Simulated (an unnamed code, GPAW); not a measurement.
# Ballistic transport through benzoquinonedithiol between two Au chains, from relaxation to T(E), part 3 of 4

How well does benzoquinonedithiol between two Au chains conduct once its atoms have relaxed, and how much do cheaper levels lose?

GPAW 26.7.0 and the unnamed code; unnamed-code plane waves; relaxation of the junction with the lead ends held; PAW set soft_1 (the session's first sound run).

So far, transmission at the Fermi level (one spin): step 3 (plane waves, PBE) 0.304. Also open channels of the lead at the Fermi level (one spin): step 3 1.

**4. GPAW, dzp**

The script solves lead and junction separately, takes H and S in the orbital basis, and joins semi-infinite leads through their self-energies; the dzp basis is the working standard.

This step: GPAW LCAO, PAW setups; Landauer transmission from Green's functions with principal layers (ASE), zero bias (GPAW 26.7.0).

The input, run.py:

```python
import json
import numpy as np
from ase import Atoms
from ase.transport.calculators import TransportCalculator
from gpaw import GPAW, FermiDirac
from gpaw.lcao.tools import get_lcao_hamiltonian
from scipy.linalg import eigh

# The junction with lead layers at both ends, along the third cell vector
device = Atoms(
    ['Au', 'Au', 'Au', 'Au', 'Au', 'Au', 'S', 'H', 'C', 'C', 'C', 'O', 'O', 'C', 'C', 'C', 'H', 'S', 'Au', 'Au', 'Au', 'Au', 'Au', 'Au'],
    positions=[
        [5.91531, 4.50000, 1.30000],
        [5.91531, 4.50000, 3.90000],
        [5.91531, 4.50000, 6.50000],
        [5.91531, 4.50000, 9.10000],
        [6.10883, 5.33968, 11.61192],
        [5.61120, 4.47722, 14.04583],
        [4.55950, 4.34290, 16.06904],
        [7.48169, 4.66173, 17.00792],
        [5.41501, 4.44827, 17.57602],
        [6.75612, 4.58173, 17.81875],
        [4.47561, 4.36861, 18.77320],
        [3.26082, 4.27168, 18.61569],
        [8.54865, 4.72516, 19.32657],
        [7.33393, 4.62696, 19.16921],
        [5.05355, 4.41327, 20.12343],
        [6.39476, 4.54682, 20.36629],
        [4.32866, 4.33301, 20.93486],
        [7.24951, 4.65039, 21.87355],
        [6.19897, 4.52038, 23.89762],
        [5.67674, 3.66838, 26.32918],
        [5.91531, 4.50000, 28.84001],
        [5.91531, 4.50000, 31.44001],
        [5.91531, 4.50000, 34.04001],
        [5.91531, 4.50000, 36.64001]],
    cell=[[11.83063, 0.0, 0.0], [0.0, 9.0, 0.0], [0.0, 0.0, 37.94001]],
    pbc=True)

# One principal layer of the lead: the first 3 atoms of the device
lead = Atoms(
    ['Au', 'Au', 'Au'],
    positions=[
        [5.91531, 4.50000, 1.30000],
        [5.91531, 4.50000, 3.90000],
        [5.91531, 4.50000, 6.50000]],
    cell=[[11.83063, 0.0, 0.0], [0.0, 9.0, 0.0], [0.0, 0.0, 7.8]],
    pbc=True)

settings = dict(mode='lcao', basis='dzp', xc='PBE', h=0.18,
                occupations=FermiDirac(0.1), maxiter=250,
                mixer=dict(beta=0.1, nmaxold=8, weight=100.0),
                convergence=dict(density=0.0001))
energies = np.arange(-2, 2 + 1e-9, 0.025)
eta = 0.0001
n1, n2 = 1, 1
# k and -k transmit alike, so half of the mesh across the current serves
mesh = [(i, j) for i in range(n1) for j in range(n2) if (i, j) <= (-i % n1, -j % n2)]
weights = np.array([1 if (i, j) == (-i % n1, -j % n2) else 2 for i, j in mesh]) / (n1 * n2)

# [... helper functions left out ...]
fermi_lead = ground_state(lead, (1, 1, 15), 'lead.txt')
fermi_device = ground_state(device, (1, 1, 2), 'device.txt')
# [... loop over the mesh left out, but for ...]
        # Shift the lead onto the potential of the device's first layer
        shift = ((H[:, 0, 0] - H0[:, 0, 0]) / S0[0, 0]).real.mean()
# [...]
kT = 8.617333e-5 * 300
bias = [0.1, 0.2, 0.5, 1.0, 1.5, 2.0]
# [... integrals and printing left out ...]
```

Launch:

```
OMP_NUM_THREADS=1 OPENBLAS_NUM_THREADS=1 python run.py
```

Numbers of over 12 decimals in the logs are rounded to 6 here.

Log:

```text
basis functions: device 320, principal layer 45
Fermi level: lead -4.9158 eV, device -4.7455 eV; lead shifted by 0.0022 eV
largest coupling past the next layer 2.46e-07 eV, largest misfit of the first layer 0.106 eV
  E-E_F (eV)   T (one spin)  [channel counts left out]
    -2.000    1.9265e-02
    -1.975    1.5688e-02
    -1.950    1.4181e-02
    -1.925    1.4263e-02
    -1.900    1.6094e-02
    -1.875    2.0470e-02
    -1.850    2.8322e-02
    -1.825    3.7500e-02
    -1.800    4.6302e-02
    -1.775    7.8610e-02
    -1.750    9.6960e-02
    -1.725    6.9363e-02
    -1.700    4.3879e-02
    -1.675    2.9026e-02
    -1.650    2.0629e-02
    -1.625    1.5677e-02
[...]
1.825    3.0424e-04
     1.850    2.9887e-04
     1.875    2.9645e-04
     1.900    2.9647e-04
     1.925    2.9855e-04
     1.950    3.0246e-04
     1.975    3.0801e-04
     2.000    3.1509e-04
conductance at 300 K: 0.28786 G0 a cell; thermopower 111.9 uV/K
current from the zero-bias T(E) at 0.1 V: 2.2743 uA
current from the zero-bias T(E) at 0.2 V: 4.3338 uA
current from the zero-bias T(E) at 0.5 V: 7.8166 uA
current from the zero-bias T(E) at 1.0 V: 17.781 uA
current from the zero-bias T(E) at 1.5 V: 20.135 uA
current from the zero-bias T(E) at 2.0 V: 22.235 uA
```

Numbers from this step:

| Item | Value |
| --- | --- |
| conductance | 0.2879 G₀ |
| largest coupling past the next principal layer | 2.46e-7 eV |
| largest misfit of the first principal layer | 0.1059 eV |
| shift that aligns the lead | 0.002197 eV |
| basis functions of the junction | 320 |
| basis functions of a principal layer | 45 |
| transmission at the Fermi level (one spin) | 0.1705 |

One spin. Transmission, zone mean against energy, zero at the Fermi level:

energy (eV), log10 transmission, zone mean and a bar from the least value:
```
   -2.000       -1.7 ########################
   -1.900       -1.8 ########################
   -1.800       -1.3 #########################
   -1.700       -1.4 #########################
   -1.600       -1.9 #######################
   -1.500       -2.1 #######################
   -1.400       -2.2 ######################
   -1.300       -1.0 ##########################
   -1.225        0.0 ##############################
   -1.200       -0.1 ##############################
   -1.100       -0.7 ############################
   -1.000       -0.9 ###########################
   -0.900       -1.1 ##########################
   -0.800       -0.7 ###########################
   -0.700       -0.9 ###########################
   -0.600       -1.2 ##########################
   -0.500       -0.6 ############################
   -0.425        0.0 ##############################
   -0.400        0.0 ##############################
   -0.300       -0.7 ###########################
   -0.200       -0.6 ############################
   -0.100       -0.5 ############################
   -0.050        0.0 ##############################
    0.000       -0.8 ###########################
    0.100       -2.0 #######################
    0.200       -2.7 #####################
    0.300       -3.2 ###################
    0.400       -3.7 #################
    0.500       -4.1 ################
    0.600       -4.4 ###############
    0.700       -4.7 ##############
    0.800       -5.0 #############
    0.900       -5.2 ############
    1.000       -5.5 ###########
    1.100       -6.0 #########
    1.200       -8.6 
    1.300       -5.3 ###########
    1.400       -4.2 ###############
    1.500       -2.4 #####################
    1.525       -0.6 ############################
    1.600       -2.9 ####################
    1.700       -3.4 ##################
    1.800       -3.5 ##################
    1.900       -3.5 ##################
    2.000       -3.5 ##################
```

Not self-consistent under bias; the bias window is split evenly. The current through one cell, from the zero-bias transmission by bias:

```tsv
bias (V)	current through one cell, from the zero-bias transmission (μA)
0.100	2.27
0.200	4.33
0.500	7.82
1.000	17.8
1.500	20.1
2.000	22.2
```

Transmission of the three most open eigenchannels against energy, zero at the Fermi level:

```tsv
energy (eV)	channel 1	channel 2	channel 3
-2.000	0.0172	0.00188	2.0e-4
-1.900	0.0120	0.00343	7.0e-4
-1.800	0.0358	0.00837	0.00218
-1.700	0.0426	0.00126	3.9e-9
-1.600	0.00976	0.00279	6.8e-5
-1.500	0.00396	0.00370	1.0e-4
-1.400	0.00299	0.00282	4.5e-5
-1.300	0.0935	6.9e-4	2.0e-4
-1.200	0.814	0.00493	3.9e-4
-1.100	0.200	0.0110	6.5e-4
-1.000	0.0904	0.0468	7.8e-4
-0.900	0.0554	0.0306	4.9e-4
-0.800	0.132	0.0631	3.9e-4
-0.700	0.0912	0.0194	0.00868
-0.600	0.0452	0.0169	7.3e-4
-0.500	0.241	0.0175	2.4e-4
-0.400	0.918	0.0810	8.7e-5
-0.300	0.171	0.0120	2.7e-5
-0.200	0.237	9.6e-4	4.8e-6
-0.100	0.324	1.0e-7	9.5e-10
0.000	0.171	0	0
0.100	0.0105	0	0
0.200	0.00202	0	0
0.300	5.8e-4	0	0
0.400	2.1e-4	0	0
0.500	8.5e-5	0	0
0.600	3.9e-5	0	0
0.700	1.9e-5	0	0
0.800	1.0e-5	0	0
0.900	5.8e-6	0	0
1.000	3.0e-6	0	0
1.100	1.0e-6	0	0
1.200	2.4e-9	0	0
1.300	4.6e-6	0	0
1.400	6.5e-5	0	0
1.500	0.00364	0	0
1.600	0.00122	0	0
1.700	4.2e-4	0	0
1.800	3.1e-4	0	0
1.900	3.0e-4	0	0
2.000	3.2e-4	0	0
```

At the Fermi level T is 0.171 against 0.304 in plane waves. Couplings past the next layer reach 2.5e-7 eV, small enough to drop; the matrix elements of the cell's first layer differ from the bulk lead's by up to 0.11 eV. That layer keeps its own values in the calculation, and only beyond it is the lead taken as perfect. The Fermi levels of lead and junction count from different zeros of potential, one for each periodic cell; with both set to zero, the small remaining shift is what aligns them. Without spin-orbit coupling, which is large for these atoms, channel counts and T are those of the scalar-relativistic bands. By hand: G = 0.2879 × 77.48 μS = 22.3 μS, a resistance of 44.8 kΩ; at 0.1 V a linear junction would pass 2.23 μA, and the integral over the bias window gives 2.27 μA.

**5. GPAW, szp: basis = "szp(dzp)"**

One radial function a shell plus polarisation makes the matrices smaller; the question is what that costs.

Edit run.py of step 4 so:

```diff
@@ -49,3 +49,3 @@
 
-settings = dict(mode='lcao', basis='dzp', xc='PBE', h=0.18,
+settings = dict(mode='lcao', basis='szp(dzp)', xc='PBE', h=0.18,
                 occupations=FermiDirac(0.1), maxiter=250,
```

Log:

```text
basis functions: device 206, principal layer 27
Fermi level: lead -4.7543 eV, device -4.8179 eV; lead shifted by 0.0031 eV
largest coupling past the next layer 2.47e-07 eV, largest misfit of the first layer 0.109 eV
  E-E_F (eV)   T (one spin)  [channel counts left out]
    -2.000    2.6622e-02
    -1.975    2.3238e-02
    -1.950    2.0839e-02
[...]
1.975    1.4076e-04
     2.000    1.4300e-04
conductance at 300 K: 0.16405 G0 a cell; thermopower 179 uV/K
current from the zero-bias T(E) at 0.1 V: 1.5139 uA
current from the zero-bias T(E) at 0.2 V: 3.8718 uA
current from the zero-bias T(E) at 0.5 V: 9.6498 uA
current from the zero-bias T(E) at 1.0 V: 19.531 uA
current from the zero-bias T(E) at 1.5 V: 22.755 uA
current from the zero-bias T(E) at 2.0 V: 25.749 uA
```

Numbers from this step:

- conductance: 0.1640 G₀
- largest coupling past the next principal layer: 2.47e-7 eV
- largest misfit of the first principal layer: 0.1095 eV
- shift that aligns the lead: 0.003101 eV
- basis functions of the junction: 206
- basis functions of a principal layer: 27
- transmission at the Fermi level (one spin): 0.05429

The conductance, 0.164 G₀, lies 43 % below that of the dzp run.

**6. Minimal basis**

The minimal basis is the cheapest rung: no second zeta and no polarisation.

Edit run.py of step 5 so:

```diff
@@ -49,3 +49,3 @@
 
-settings = dict(mode='lcao', basis='szp(dzp)', xc='PBE', h=0.18,
+settings = dict(mode='lcao', basis='sz(dzp)', xc='PBE', h=0.18,
                 occupations=FermiDirac(0.1), maxiter=250,
```

Log:

```text
basis functions: device 114, principal layer 18
Fermi level: lead -4.6963 eV, device -4.8702 eV; lead shifted by 0.0085 eV
largest coupling past the next layer 2.47e-07 eV, largest misfit of the first layer 0.101 eV
  E-E_F (eV)   T (one spin)  channels
    -2.000    2.0671e-02    3.0000
    -1.975    2.0271e-02    3.0000
    -1.950    1.9959e-02    3.0000
[...]
1.975    1.8459e-04    1.0000
     2.000    1.9005e-04    1.0000
conductance at 300 K: 0.07558 G0 a cell; thermopower 230.7 uV/K
current from the zero-bias T(E) at 0.1 V: 0.76909 uA
current from the zero-bias T(E) at 0.2 V: 2.5228 uA
current from the zero-bias T(E) at 0.5 V: 9.5704 uA
current from the zero-bias T(E) at 1.0 V: 20.417 uA
current from the zero-bias T(E) at 1.5 V: 22.81 uA
current from the zero-bias T(E) at 2.0 V: 27.597 uA
```

This step gave:

```yaml
conductance: 0.07558 G₀
largest_misfit_of_the_first_principal_layer: 0.1007 eV
shift_that_aligns_the_lead: 0.008525 eV
basis_functions_of_the_junction: 114
basis_functions_of_a_principal_layer: 18
transmission_at_the_fermi_level_one_spin: 0.02107
```

One spin. The transmission, zone mean by energy, zero at the Fermi level:

energy (eV), log10 transmission, zone mean and a bar from the least value:
```
   -2.000       -1.7 ########################
   -1.900       -1.7 ########################
   -1.800       -1.8 #######################
   -1.700       -1.7 ########################
   -1.600       -1.1 ##########################
   -1.500       -1.5 ########################
   -1.400       -2.0 #######################
   -1.300       -2.2 ######################
   -1.200       -0.5 ############################
   -1.150       -0.1 ##############################
   -1.100       -0.2 #############################
   -1.000       -0.2 #############################
   -0.900       -0.5 ############################
   -0.800       -0.9 ###########################
   -0.700       -1.0 ##########################
   -0.625       -0.7 ###########################
   -0.600       -1.0 ##########################
   -0.500       -0.9 ###########################
   -0.400       -0.1 ##############################
   -0.350        0.0 ##############################
   -0.300       -0.4 ############################
   -0.200       -0.3 #############################
   -0.125        0.0 ##############################
   -0.100       -0.1 ##############################
    0.000       -1.7 ########################
    0.100       -2.6 ####################
    0.200       -3.3 ##################
    0.300       -3.9 ################
    0.400       -4.5 #############
    0.500       -5.2 ###########
    0.600       -6.1 ########
    0.700       -8.2 
    0.800       -6.2 #######
    0.900       -5.7 #########
    1.000       -5.4 ##########
    1.100       -5.0 ############
    1.200       -4.5 ##############
    1.300       -3.7 ################
    1.400       -1.1 ##########################
    1.500       -3.2 ##################
    1.600       -3.6 #################
    1.700       -3.7 ################
    1.800       -3.8 ################
    1.900       -3.8 ################
    2.000       -3.7 ################
```

The conductance, 0.0756 G₀, lies 74 % below that of the dzp run.

**7. LDA in the dzp basis: xc = "LDA"**

Back in the dzp basis, the functional changes from PBE to LDA, to set the spread between functionals beside that between bases.

Edit run.py of step 6 so:

```diff
@@ -49,3 +49,3 @@
 
-settings = dict(mode='lcao', basis='sz(dzp)', xc='PBE', h=0.18,
+settings = dict(mode='lcao', basis='dzp', xc='LDA', h=0.18,
                 occupations=FermiDirac(0.1), maxiter=250,
```

Log:

```text
basis functions: device 320, principal layer 45
Fermi level: lead -5.2807 eV, device -5.0679 eV; lead shifted by -0.0023 eV
largest coupling past the next layer 2.28e-07 eV, largest misfit of the first layer 0.111 eV
  E-E_F (eV)   T (one spin)  [channel counts left out]
    -2.000    1.7271e-02
    -1.975    1.6131e-02
    -1.950    1.5684e-02
[...]
1.975    3.7669e-04
     2.000    3.8795e-04
conductance at 300 K: 0.31989 G0 a cell; thermopower 97.71 uV/K
current from the zero-bias T(E) at 0.1 V: 2.4376 uA
current from the zero-bias T(E) at 0.2 V: 4.4439 uA
current from the zero-bias T(E) at 0.5 V: 7.9214 uA
current from the zero-bias T(E) at 1.0 V: 18.694 uA
current from the zero-bias T(E) at 1.5 V: 21.133 uA
current from the zero-bias T(E) at 2.0 V: 23.469 uA
```

This step gave:

```yaml
conductance: 0.3199 G₀
largest_coupling_past_the_next_principal_layer: 2.28e-7 eV
largest_misfit_of_the_first_principal_layer: 0.1111 eV
shift_that_aligns_the_lead: -0.002309 eV
basis_functions_of_the_junction: 320
basis_functions_of_a_principal_layer: 45
transmission_at_the_fermi_level_one_spin: 0.2266
```

The conductance, 0.320 G₀, lies 11 % above that of the dzp run.

**8. Without the relaxation: geometry = "as built"**

The dzp basis with PBE on the structure as first built shows what the relaxation was worth.

Edit run.py of step 7 so:

```diff
@@ -16,18 +16,18 @@
         [5.91531, 4.50000, 9.10000],
-        [6.10883, 5.33968, 11.61192],
-        [5.61120, 4.47722, 14.04583],
-        [4.55950, 4.34290, 16.06904],
-        [7.48169, 4.66173, 17.00792],
-        [5.41501, 4.44827, 17.57602],
-        [6.75612, 4.58173, 17.81875],
-        [4.47561, 4.36861, 18.77320],
-        [3.26082, 4.27168, 18.61569],
-        [8.54865, 4.72516, 19.32657],
-        [7.33393, 4.62696, 19.16921],
-        [5.05355, 4.41327, 20.12343],
-        [6.39476, 4.54682, 20.36629],
-        [4.32866, 4.33301, 20.93486],
-        [7.24951, 4.65039, 21.87355],
-        [6.19897, 4.52038, 23.89762],
-        [5.67674, 3.66838, 26.32918],
+        [5.91531, 4.50000, 11.70000],
+        [5.91531, 4.50000, 14.30000],
+        [4.46591, 4.49999, 16.14980],
+        [7.27585, 4.49999, 16.86400],
+        [5.30220, 4.49999, 17.66734],
+        [6.63651, 4.49999, 17.73972],
+        [4.47543, 4.49999, 18.90970],
+        [3.25000, 4.49999, 18.91683],
+        [8.58063, 4.49999, 19.02318],
+        [7.35520, 4.49999, 19.03031],
+        [5.19412, 4.49999, 20.20028],
+        [6.52843, 4.50000, 20.27266],
+        [4.55478, 4.50000, 21.07600],
+        [7.36471, 4.50000, 21.79021],
+        [5.91531, 4.50000, 23.64001],
+        [5.91531, 4.50000, 26.24001],
         [5.91531, 4.50000, 28.84001],
@@ -49,3 +49,3 @@
 
-settings = dict(mode='lcao', basis='dzp', xc='LDA', h=0.18,
+settings = dict(mode='lcao', basis='dzp', xc='PBE', h=0.18,
                 occupations=FermiDirac(0.1), maxiter=250,
```

Log:

```text
basis functions: device 320, principal layer 45
Fermi level: lead -4.9158 eV, device -4.7533 eV; lead shifted by -0.0002 eV
largest coupling past the next layer 2.46e-07 eV, largest misfit of the first layer 0.072 eV
  E-E_F (eV)   T (one spin)  [channel counts left out]
    -2.000    3.9370e-02
    -1.975    6.3101e-02
    -1.950    1.2880e-01
[...]
1.975    1.2273e-03
     2.000    1.2753e-03
conductance at 300 K: 0.018765 G0 a cell; thermopower 88.83 uV/K
current from the zero-bias T(E) at 0.1 V: 0.15859 uA
current from the zero-bias T(E) at 0.2 V: 0.43676 uA
current from the zero-bias T(E) at 0.5 V: 3.4479 uA
current from the zero-bias T(E) at 1.0 V: 19.369 uA
current from the zero-bias T(E) at 1.5 V: 27.269 uA
current from the zero-bias T(E) at 2.0 V: 28.344 uA
```

This step gave:

| Property | Result |
| --- | --- |
| conductance | 0.01876 G₀ |
| largest coupling past the next principal layer | 2.46e-7 eV |
| largest misfit of the first principal layer | 0.07223 eV |
| shift that aligns the lead | -2.45e-4 eV |
| transmission at the Fermi level (one spin) | 0.01611 |

One spin. Transmission, zone mean against energy, zero at the Fermi level:

```tsv
energy (eV)	transmission, zone mean
-2.000	0.0394
-1.925	0.244
-1.800	0.00609
-1.600	0.00747
-1.400	0.848
-1.200	0.0203
-1.000	0.0424
-0.800	0.0435
-0.675	0.930
-0.600	0.269
-0.400	1.69
-0.200	0.310
0.000	0.0161
0.200	0.00594
0.400	0.00215
0.600	6.8e-4
0.800	1.3e-4
1.000	1.3e-7
1.200	7.8e-5
1.400	2.8e-4
1.600	5.6e-4
1.800	9.0e-4
2.000	0.00128
```

The conductance, 0.0188 G₀, lies a factor of 15 below that of the dzp run.

**9. The ladder**

Times are wall times on the hardware named with each run. The series side by side:

```tsv
no.	run	conductance (G₀)	time	memory (GiB)
1	pw PBE	0.3777	66 min	6.6
2	dzp	0.2879	-	-
3	szp	0.1640	-	-
4	sz	0.07558	-	-
5	dzp LDA	0.3199	-	-
6	asbuilt	0.01876	-	-
```

(Continued in part 4 of 4.)

[Logs are printed without paths, hosts, clocks, repeated set-up lines and the standing remarks that a program may print on its own settings, such as how far it seeks lower states.]

[Hosts, paths, dates, database ids (printed as entryN), source tags and the programs' standing remarks are cut or masked in the printed files.]
